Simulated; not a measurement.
All numbers below come from DFT PBE, scalar-relativistic, plane waves, PAW. Cutoff 420 eV, Γ-centred meshes of about 0.25 Å⁻¹ or finer for metals and 0.3 Å⁻¹ for insulators (2π included), Gaussian smearing. No spin polarisation.

This relaxed Si₇B cell comes from a structure search over trial cells.

Space group P-43m (No. 215). a = 5.264 Å, b = 5.264 Å, c = 5.264 Å, α = 90.00°, β = 90.00°, γ = 90.00°
| atom | site | symmetry | x | y | z |
| --- | --- | --- | --- | --- | --- |
| Si | 4e | .3m | 0.2269 | 0.2269 | 0.2269 |
| Si | 3c | -42.m | 0.0000 | 0.5000 | 0.5000 |
| B | 1a | -43m | 0.0000 | 0.0000 | 0.0000 |

Question: Does it survive phonon and random-displacement tests?

Answer: As far as tested, yes. The phonons at Γ show no imaginary mode. (Phonon run: 6×6×6 k mesh, Gaussian smearing of 0.10 eV.) After random moves of the atoms it relaxes back. Other q points weren't tested. The optical modes at Γ run from 157 to 601 cm⁻¹. Around Si on a site of symmetry 3m lie 1 B at 2.07 Å and 3 Si at 2.36 Å; Si on a site of symmetry -42m has 4 Si at 2.36 Å; B is surrounded by 4 Si at 2.07 Å.

Phonons of metals hang on the k mesh and the smearing.

Wall times, where recorded: PBE cell relaxation (8 atoms), 11 s on one thread; PBE phonon run, 24 s on 3 threads. They ran on AMD EPYC 9R45 (Zen 5). This isn't a like-for-like benchmark. The hosts were shared, so the times are rough. The program was a development build.
